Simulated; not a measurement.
The elements of this relaxed trial crystal are hidden behind letters.

```
lattice vectors (Å)
   3.6197    0.0000    0.0000
   0.0000    3.6197    0.0000
   0.0000    0.0000    3.6197
fractional positions
X 0.0000 0.0000 0.0000
Z 0.5000 0.5000 0.0000
Z 0.7452 0.2548 0.7452
Z 0.2548 0.7452 0.7452
Z 0.0000 0.5000 0.5000
Z 0.2548 0.2548 0.2548
Z 0.7452 0.7452 0.2548
Z 0.5000 0.0000 0.5000
```

Method: DFT PBE, scalar-relativistic, plane waves, PAW. Cutoff 420 eV, Γ-centred 8×8×8 mesh (8-atom cell), Gaussian smearing of 0.10 eV, no spin polarisation.

| Quantity | Value |
| --- | --- |
| Space group | P-43m (No. 215) |
| Conventional cell | a = 3.620 Å |
| Volume per atom | 5.93 Å³ |
| Density | 3.32 g/cm³ |
| Energy over the elements | +0.27 eV/atom |
| Gap on the 8×8×8 mesh of the 8-atom cell | 0 eV (a metal) |

Energies are uncorrected and count from the elements' standard states at the same level.

**Question.** X is a p-block element of period 2 and Z is a p-block element of period 2. Which elements are they?

**Answer.** X = B, Z = C, so the formula is BC7. Density times volume gives a mean mass of 3.32 × 5.93/1.6605 = 11.9 u per atom, and this set has 11.9 u. B has 4 C at 1.60 Å; around C on a site of symmetry -42m lie 4 C at 1.56 Å; C on a site of symmetry 3m has 3 C at 1.56 Å and 1 B at 1.60 Å. Other sets within the hints have nearly the same mass, so mass alone doesn't settle it; this one was computed.

An odd number of electrons in the primitive cell allows no gap without spin; a larger cell or a magnetic state could open one. A structure relaxed within its symmetry needn't be a true minimum. Another cell of the same search, in P6/mmm, lies 138 meV/atom lower, so this cell isn't the stable form at this level.

Wall-clock times, where recorded: PBE single point (2 runs, 8 atoms), 8.1 s each; PBE cell relaxation (3 runs, 8 to 16 atoms), 11 to 22 s each. They ran on one thread of Arm Neoverse V2. Launch command: `dft run input.yaml --threads 1 --pin off --max-ram 2560MiB --backend cpu --events-out ev --progress --plain --runs-dir out`. Each time covers all that its run computed. The hosts were shared with other jobs. The program was a development build.
